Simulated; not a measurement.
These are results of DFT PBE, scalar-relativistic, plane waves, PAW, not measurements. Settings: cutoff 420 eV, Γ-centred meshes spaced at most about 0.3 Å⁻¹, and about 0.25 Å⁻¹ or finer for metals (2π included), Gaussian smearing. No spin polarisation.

Each guess is relaxed in cell and atoms at zero pressure, on a coarse mesh first where it starts far from rest and then on a converged one. The steps can't lower the symmetry of the start, but it can rise. Energies are static (0 K, no zero-point motion).

Two unrelaxed guesses for Si3W2:

A.

```xyz
5
Lattice="3.7809 0.0000 0.0000 -1.8905 3.2744 0.0000 0.0000 0.0000 5.9176" Properties=species:S:1:pos:R:3 pbc="T T T"
Si    0.4726    0.8186    0.0000
Si    2.8357    0.0000    0.0000
Si   -1.4179    2.4558    0.0000
W     0.0000    2.1829    1.4794
W     1.8905    1.0915    4.4382
```

B.

```xyz
5
Lattice="2.5736 -2.7532 0.0000 2.5736 2.7532 0.0000 0.0000 0.0000 6.2771" Properties=species:S:1:pos:R:3 pbc="T T T"
Si    1.2868    1.3766    3.1386
Si    1.2868   -1.3766    3.1386
Si    0.0000    0.0000    3.1386
W     1.2868    1.3766    0.0000
W     1.2868   -1.3766    0.0000
```

Question: Which guess leads to the lower structure, and by how much?

Answer: A ends lower, by 1.21 eV/atom. A: P321 at 14.7 Å³/atom → P-62m at 15.9 Å³/atom; B: Cmmm at 17.8 Å³/atom → Cmmm at 19.4 Å³/atom. Counting Si atoms around W (those within 1.25 times the shortest such distance or 1.15 times the sum of covalent radii), the end of A has W 6 and the end of B has W 2. The end of A holds Si–Si units of three or more atoms (shortest 2.50 Å); the end of B holds Si–Si nets (shortest 2.30 Å). End of A. Conventional cell: a = 4.809 Å, c = 3.961 Å. Si has 2 Si at 2.50 Å, 4 W at 2.60 Å and 4 Si at 2.92 Å; W has 6 Si at 2.60 Å and 3 W at 2.78 Å. End of B. Conventional cell: a = 5.219 Å, b = 7.599 Å, c = 4.888 Å. Si on a site of symmetry 2/m is surrounded by 2 Si at 2.30 Å, 2 W at 2.44 Å and 2 Si at 2.61 Å; Si on a site of symmetry mmm is surrounded by 4 Si at 2.30 Å; W has 2 Si at 2.44 Å and 2 W at 2.61 Å.

Ends held by symmetry can be saddle points. Neither end is the lowest form computed: that has space group P-3m1 (No. 164) and lies 35 meV/atom below the better end. Even the lowest of the cells shown lies +0.22 eV/atom against the elements. Spin–orbit coupling, which can matter for W, is left out. Some structure types and database cells were kept out of the candidates from the start, so a known form may be missing.
